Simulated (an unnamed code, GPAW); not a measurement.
# BaBr₂ with GLLB-SC from a Python script

These are simulated results from GPAW 26.7.0, not measurements. The cell was built from a prototype and was relaxed with r2SCAN+rVV10 in plane waves (unnamed code). Not every such cell is a known phase. All runs are without spin polarisation.

It is trigonal, R3m (No. 160); a = 4.633 Å, c = 19.542 Å in the conventional setting, 40.36 Å³ an atom. Around Ba lie 6 Br at 3.23–3.24 Å; around Br lie 3 Ba at 3.23 Å; around Br lie 3 Ba at 3.24 Å.

GLLB-SC is a model potential. Its fundamental gap is the Kohn-Sham gap plus a derivative discontinuity, which the script evaluates at the band edges among the listed k points. Its total energy isn't variational and serves nothing here.

The script, run.py:

```python
import json
from ase import Atoms
from gpaw import GPAW, PW, FermiDirac

atoms = Atoms(['Ba', 'Br', 'Br'],
              cell=[[2.316479, 1.33742, 6.514096], [-2.316479, 1.33742, 6.514096], [-0.0, -2.674839, 6.514096]],
              scaled_positions=[[0.000393, 0.000393, 0.000393], [0.426455, 0.426455, 0.426455], [0.239818, 0.239818, 0.239818]],
              pbc=True)
calc = GPAW(mode=PW(400), xc='GLLBSC', kpts={'size': (4, 4, 4), 'gamma': True},
            occupations=FermiDirac(0.02), maxiter=100, legacy_gpaw=True, txt='gpaw.txt')
atoms.calc = calc
res = {'energy': atoms.get_potential_energy(force_consistent=True)}
res['electrons'] = calc.get_number_of_electrons()
res['k'] = calc.get_ibz_k_points().tolist()
res['levels'] = [calc.get_eigenvalues(kpt=i).tolist() for i in range(len(res['k']))]
points = [[0.0, 0.0, 0.0], [-0.5, -0.5, -0.5], [-0.5, -0.194769, -0.805231], [-0.194769, 0.194769, -0.5], [0.0, 0.0, -0.5], [0.0, 0.347384, -0.347384], [-0.347384, 0.0, -0.652616], [-0.5, 0.0, -0.5]]
bands = calc.fixed_density(kpts=points, symmetry='off', nbands=round(res['electrons']) // 2 + 6, convergence={'bands': -2}, txt='bands.txt')
res['points'] = [bands.get_eigenvalues(kpt=i).tolist() for i in range(len(points))]
homo, lumo = bands.get_homo_lumo()
potential = calc.hamiltonian.xc.response.calculate_discontinuity_potential(homo, lumo)
res['discontinuity'] = bands.hamiltonian.xc.response.calculate_discontinuity(potential)
json.dump(res, open('results.json', 'w'))
print('free energy (eV):', round(res['energy'], 5))
```

Command: `python run.py`.

The log gpaw.txt, trimmed of paths, versions and times, then the last line on the terminal. An iter line gives the energy in eV and the logarithms of the changes of orbitals (plane waves alone) and density (c: converged):

```
___ ___ ___ _ _ _
 |   |   |_  | | | |

 | | | | | . | | | |

 |__ |  _|___|_____|  26.7.0
 |___|_|

Input parameters:
  kpts: {gamma: True,
         size: (4, 4, 4)}
  maxiter: 100
  mode: {ecut: 400.0,
         name: pw}
  occupations: {fixmagmom: False,
                name: fermi-dirac,
                width: 0.02}
  xc: GLLBSC

System changes: positions, numbers, cell, pbc, initial_charges, initial_magmoms

Initialize ...

species:
  Ba:
    name:    Barium
    Z:       56.0
    valence: 10
    core:    46
    charge:  0.0  # [|e|]
    compensation charges:
      type: gauss
      rc: 0.37  # [Å]
      lmax: 2
    cutoffs:
      filter: 2.06  # [Å]
      core: 2.33  # [Å]
    projectors
    | kind |    occ | energy [eV] | rcut [Å] |

    |------|--------|-------------|----------|

    |   5s |  2.000 |     -33.195 |    1.164 |

    |   6s |  2.000 |      -4.543 |    1.164 |

    |   5p |  6.000 |     -18.426 |    1.164 |

    |    p |        |       0.000 |    1.164 |

    |    d |        |       0.000 |    1.164 |

    |    d |        |      27.211 |    1.164 |

    Using partial waves for Ba as LCAO basis

  Br:
    name:    Bromine
    Z:       35.0
    valence: 7
    core:    28
    charge:  0.0  # [|e|]
    compensation charges:
      type: gauss
      rc: 0.35  # [Å]
      lmax: 2
    cutoffs:
      filter: 1.98  # [Å]
      core: 2.38  # [Å]
    projectors
    | kind |    occ | energy [eV] | rcut [Å] |

    |------|--------|-------------|----------|

    |   4s |  2.000 |     -23.401 |    1.111 |

    |   4p |  5.000 |     -11.410 |    1.111 |

    |    s |        |       3.810 |    1.111 |

    |    p |        |      15.801 |    1.111 |

    |    d |        |       0.000 |    1.111 |

    Using partial waves for Br as LCAO basis

Reference energy: -362900.234748  # eV

Spin-paired calculation

Convergence criteria:
 Maximum [total energy] change in last 3 cyles: 0.0005 eV / valence electron
 Maximum integral of absolute [dens]ity change: 0.0001 electrons / valence electron
 Maximum integral of absolute [eigenst]ate change: 4e-08 eV^2 / valence electron
 Maximum number of scf [iter]ations: 100
 (Square brackets indicate name in SCF output, whereas a 'c' in
 the SCF output indicates the quantity has converged.)

Symmetries present (total): 2

  ( 1  0  0)  ( 0  1  0)
  ( 0  1  0)  ( 1  0  0)
  ( 0  0  1)  ( 0  0  1)

64 k-points: 4 x 4 x 4 Monkhorst-Pack grid + [1/8,1/8,1/8]
24 k-points in the irreducible part of the Brillouin zone
       k-points in crystal coordinates                weights
   0:     0.00000000    0.00000000    0.00000000          1/64
   1:     0.00000000    0.00000000    0.25000000          2/64
   2:     0.00000000    0.00000000    0.50000000          1/64
   3:     0.25000000   -0.25000000    0.00000000          2/64
   4:     0.25000000   -0.25000000    0.25000000          4/64
   5:     0.25000000   -0.25000000    0.50000000          2/64
   6:     0.25000000    0.00000000   -0.25000000          4/64
   7:     0.25000000    0.00000000    0.00000000          4/64
   8:     0.25000000    0.00000000    0.25000000          4/64
   9:     0.25000000    0.00000000    0.50000000          4/64
          ...
  23:     0.50000000    0.50000000    0.50000000          1/64

Wave functions: Plane wave expansion
  Cutoff energy: 400.000 eV
  Number of coefficients (min, max): 2174, 2223
  Pulay-stress correction: 0.000000 eV/Ang^3 (de/decut=0.000000)
  Using FFTW library
  ScaLapack parameters: grid=1x1, blocksize=None
  Wavefunction extrapolation:
    Improved wavefunction reuse through dual PAW basis

Occupation numbers: Fermi-Dirac:
  width: 0.0200  # eV

Eigensolver
   Davidson(niter=2)

Densities:
  Coarse grid: 35*35*35 grid
  Fine grid: 70*70*70 grid
  Total Charge: 0.000000

Density mixing:
  Method: separate
  Backend: msr1
  Linear mixing parameter: 0.05
  old densities: 10
  Width of damping distribution: 1.1
  Damping of long wavelength oscillations: 20

Hamiltonian:
  XC and Coulomb potentials evaluated on a 70*70*70 grid
  Using the GLLBSC Exchange-Correlation functional
  External potential:
    NoExternalPotential

XC parameters: GLLBSC functional being used consists of
  -----------------------------------------------------------------------
  | Weight | Module     | Description                                   |

  -----------------------------------------------------------------------
  |  1.000 | SCREENING  | GGA_X_PBE_SOL with 2 nearest neighbor stencil |

  |  1.000 | RESPONSE   | eps=0.0500 eV                                 |

  |  1.000 | XC         | GGA_C_PBE_SOL with 2 nearest neighbor stencil |

  -----------------------------------------------------------------------

Total number of cores used: 1

Number of atoms: 3
Number of atomic orbitals: 13
Number of bands in calculation: 13
Number of valence electrons: 24
Bands to converge: occupied

... initialized

Initializing position-dependent things.

Density initialized from atomic densities
Creating initial wave functions:
  13 bands from LCAO basis set
Positions:
   0 Ba    -0.000000    0.000000    0.007680    ( 0.0000,  0.0000,  0.0000)
   1 Br    -0.000000    0.000000    8.333906    ( 0.0000,  0.0000,  0.0000)
   2 Br    -0.000000    0.000000    4.686592    ( 0.0000,  0.0000,  0.0000)

Unit cell:
           periodic     x           y           z      points  spacing
  1. axis:    yes    2.316479    1.337420    6.514096    35     0.1123
  2. axis:    yes   -2.316479    1.337420    6.514096    35     0.1123
  3. axis:    yes   -0.000000   -2.674839    6.514096    35     0.1123

  Lengths:   7.041890   7.041890   7.041890
  Angles:   38.410962  38.410962  38.410964

Effective grid spacing dv^(1/3) = 0.1414

iter:   1   -13.543846
iter:   2   -13.329796   -1.17  -1.14
iter:   3   -13.862729   -1.03  -1.13
iter:   4   -12.433920   -1.71  -1.05
iter:   5   -12.046595   -2.17  -1.18
iter:   6   -11.890872   -2.76  -1.56
iter:   7   -11.893994   -3.51  -1.85
iter:   8   -11.878687   -3.36  -1.76
iter:   9   -11.873515   -4.21  -2.38
iter:  10   -11.871714c  -5.30  -2.73
iter:  11   -11.868416c  -5.26  -2.82
iter:  12   -11.867402c  -5.65  -3.33
iter:  13   -11.867004c  -6.86  -3.78
iter:  14   -11.866879c  -7.74c -4.51c

Converged after 14 iterations.

Energy contributions relative to reference atoms: (reference = -362900.234748)

Kinetic:        +47.876527
Potential:      -43.038147
External:        +0.000000
XC:             -16.558808
Entropy (-ST):   -0.000000
Local:           -0.146451
SIC:             +0.000000
--------------------------
Free energy:    -11.866879
Extrapolated:   -11.866879

GLLBSC response reference energy: 0.09389 eV (from HOMO)

Showing only first 2 kpts
 Kpt  Band  Eigenvalues  Occupancy
  0    10     -0.95408    2.00000
  0    11      0.09429    2.00000
  0    12      4.85086    0.00000

  1    10     -0.81240    2.00000
  1    11     -0.10943    2.00000
  1    12      5.22066    0.00000

Fermi level: 1.28854

Gap: 4.757 eV
Transition (v -> c):
  (s=0, k=0, n=11, [0.00, 0.00, 0.00]) -> (s=0, k=0, n=12, [0.00, 0.00, 0.00])
No difference between direct/indirect transitions

free energy (eV): -11.86688
```

The gap in the log is over the mesh alone; results.json adds the listed points. GLLB-SC gives a gap of 6.74 eV (4.757 eV Kohn-Sham over the listed points plus 1.979 eV discontinuity). On the same cell, plane-wave PBE (unnamed code, 6×6×6 k points and the special points) gives a gap of 3.61 eV and r2SCAN a gap of 4.05 eV; on shared hosts these took about 8.9 and 18 core-seconds on the 3-atom cell. Spin-orbit coupling, left out in all these runs, can cut or reorder the gap by tenths of an eV, up to about 1 eV with Pb or Bi.

The runs are scalar-relativistic, without spin-orbit coupling.
